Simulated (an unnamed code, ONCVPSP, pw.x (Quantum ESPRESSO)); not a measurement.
## From atom to crystal: ONCV potential for aluminium

| Item | Value |
| --- | --- |
| Element | aluminium |
| Generator | ONCVPSP 4.0.1.1 (patched build) |
| Type | optimised norm-conserving Vanderbilt (ONCV) |
| Functional | PBEsol |
| Relativity | scalar-relativistic |
| Frozen core | [Ne] |
| Valence charge | 3 |
| Reference configuration | 3s2 3p1 |
| Partial waves | 3s: rc 2.25 bohr, ncon 4, nbas 7, qcut 2.4 1/bohr, 1 projector; 3p: rc 2.35 bohr, ncon 5, nbas 8, qcut 4.1 1/bohr, 2 projectors, debl 1 Ha; d scattering state at 0.39 Ha: rc 2.35 bohr, ncon 4, nbas 9, qcut 4 1/bohr, 2 projectors, debl 3.4 Ha |
| Local potential | polynomial inside 1.70 bohr (lpopt 5, dvloc0 0 Ha) |
| Core correction | none |

Crystal test: bcc Al in pw.x 7.5, no spin, 14³ k-points, Fermi–Dirac smearing 0.01 Ry, cutoffs 55/220 Ry. The reference is all-electron LAPW (unnamed code) with the same functional, mesh and smearing; V0 and B0 come from Birch–Murnaghan fits to the pressures at five volumes. Errors are pseudo minus all-electron; Δ is the rms difference of the E(V) curves that follow from these fits, minima aligned, over ±6 % about the mean V0. Mesh and smearing are coarse, so the numbers serve the comparison and aren't converged zero-temperature values; the lattice is a test structure that the element need not adopt.

All-electron: a0 = 3.215 Å (V0 = 16.61 Å³/atom), B0 = 72.6 GPa.

Question: How far does the potential miss the all-electron equation of state?

Answer: mean pressure error (GPa): -0.09; a0 (Å): 3.214; a0 error (%): -0.03; B0 error (%): -2.0; Δ (meV/atom): 0.3.

| V (Å³/atom) | P all-electron (GPa) | P pseudo (GPa) |
| --- | --- | --- |
| 15.746 | 4.37 | 4.18 |
| 16.161 | 2.13 | 2.00 |
| 16.575 | 0.16 | 0.09 |
| 16.989 | -1.55 | -1.59 |
| 17.404 | -3.06 | -3.06 |

Question: At the middle volume, how do free energy and pressure move when the wave cutoff is lowered (ecutrho kept at four times it)?

Answer:

```csv
cutoff (Ry),shift of F (meV/atom),shift of P (GPa)
25,+38.4,-0.09
33,+30.5,-0.52
44,+5.2,-0.36
```

The run at the middle volume (104 k-points, 6 iterations) took about 6 s on one core of a shared host (Neoverse-V1, 32 threads, 247 GiB, load 37).
